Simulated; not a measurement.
A set of 12 reactions (hydrogen abstraction), with CCSD(T)/CBS values in kJ/mol:

```json
{"reaction": "`[OH][InH][F]` + F• → `[OH][In][F]`• + H–F", "ΔE": "-290.3"}
{"reaction": "`CO[AsH2]` + F• → `CO[AsH]`• + H–F", "ΔE": "-274.0"}
{"reaction": "`[OH][InH][F]` + `[CH3]`• → `[O][InH][F]`• + CH₄", "ΔE": "52.1"}
{"reaction": "`[NH2][GeH2][Cl]` + H• → `[NH][GeH2][Cl]`• + H₂", "ΔE": "34.9"}
{"reaction": "`S[SiH](Cl)Cl` + `[OH]`• → `S[Si](Cl)Cl`• + H₂O", "ΔE": "-128.4"}
{"reaction": "`CCOCC` + F• → `[CH2]COCC`• + H–F", "ΔE": "-130.9"}
{"reaction": "`[NH2][InH][OH]` + `[SiH3]`• → `[NH2][In][OH]`• + SiH₄", "ΔE": "-93.5"}
{"reaction": "`CO[AsH2]` + `F[C](F)F`• → `CO[AsH]`• + `FC(F)F`", "ΔE": "-157.0"}
{"reaction": "`[NH2][GeH2][Cl]` + Cl• → `[NH][GeH2][Cl]`• + HCl", "ΔE": "44.9"}
{"reaction": "`N[SiH2]O[SiH2]N` + Cl• → `N[SiH]O[SiH2]N`• + HCl", "ΔE": "-32.4"}
{"reaction": "`[OH][Ga]([Cl])[Cl]` + `[SiH3]`• → `[O][Ga]([Cl])[Cl]`• + SiH₄", "ΔE": "129.1"}
{"reaction": "`C[SiH](S)Cl` + `F[C](F)F`• → `C[SiH]([S])Cl`• + `FC(F)F`", "ΔE": "-80.8"}
```

Isolated molecules relaxed with PBE0-D4/def2-TZVP; ΔE leaves out vibrations. CBS: MP2 limit from def2 TZ/QZ plus the TZ coupled-cluster correction, frozen cores. This one scheme is used for every species, atoms too. DFT in def2-TZVPP. Open shells (•) are unrestricted, without spin–orbit coupling. Spin–orbit coupling would lower the free atoms: a little for Cl, F. def2 core potentials past Kr. For As, Ga, Ge, In outer-core shells are correlated without core-valence functions, so the limit isn't a true one: a few kJ/mol of doubt a bond, and 10 to 20 or more in all where bonds break to atoms. Scalar relativity is left out up to krypton. Each species was taken in one conformer, which may not be the lowest.

(1) Give the mean, mean absolute and largest difference (level minus CCSD(T)/CBS, kJ/mol) for: PBE-D4, r2SCAN-D4, ωB97X-V, ωB97M-V, B2PLYP, PBE, r2SCAN, PBE0, MP2/def2-TZVPP, SCS-MP2/def2-TZVPP, HF/def2-QZVPP, MP2/def2-QZVPP, HF/CBS(def2), CCSD/CBS(def2). (An estimate is asked.)

The largest T1 diagnostic in the set is 0.021, for `[OH][In][F]`• (customary mark 0.045).

CCSD(T)/CBS is a level of theory with its own doubt, and the functionals carry their triple-zeta basis error, so these figures describe this set and don't rank the functionals.

Results:

(1) Computed: 
| level | mean | mean absolute | largest |
| --- | --- | --- | --- |
| PBE-D4 | -10.1 | 15.1 | -30.7 |
| r2SCAN-D4 | -4.7 | 11.0 | -20.6 |
| ωB97X-V | 2.1 | 9.8 | -21.1 |
| ωB97M-V | -0.4 | 6.5 | -15.3 |
| B2PLYP | -1.2 | 4.9 | -10.0 |
| PBE | -10.5 | 14.9 | -30.5 |
| r2SCAN | -4.9 | 10.9 | -20.8 |
| PBE0 | -1.3 | 7.4 | -16.4 |
| MP2/def2-TZVPP | 2.9 | 11.6 | 28.7 |
| SCS-MP2/def2-TZVPP | 4.9 | 5.9 | 11.5 |
| HF/def2-QZVPP | 23.1 | 49.8 | 107.3 |
| MP2/def2-QZVPP | 1.1 | 15.5 | 31.1 |
| HF/CBS(def2) | 23.0 | 49.7 | 107.1 |
| CCSD/CBS(def2) | 1.6 | 4.3 | 7.7 |

Wall-clock times of runs on species here (2 to 15 atoms): PBE-D4/def2-TZVPP single point (30 runs), 0.1 to 9.5 s each on 2 to 4 threads, plus one NVIDIA H100 GPU for 2 of the runs; r2SCAN-D4/def2-TZVPP single point (30 runs), 0.2 to 20 s each on 2 to 4 threads, plus one NVIDIA H100 GPU for 2 of the runs; wB97X-V/def2-TZVPP single point (30 runs), 0.15 to 37 s each on 2 to 4 threads, plus one NVIDIA H100 GPU for 2 of the runs; CCSD(T)/def2-QZVPP single point (15 runs), 0.15 to 44 s each on 2 to 4 threads, plus one NVIDIA H100 GPU for 5 of the runs; MP2/def2-QZVPP single point (15 runs), 4.1 to 62 s each on 2 to 4 threads, plus one NVIDIA H100 GPU for 3 of the runs; PBE0-D4/def2-TZVP vibrational analysis (26 runs), 0.15 s to 3.5 min each on 2 to 4 threads. They ran on various AMD EPYC, Arm Neoverse and Intel Xeon processors (where recorded). Some hosts and some GPUs were shared, and the program was a development build.
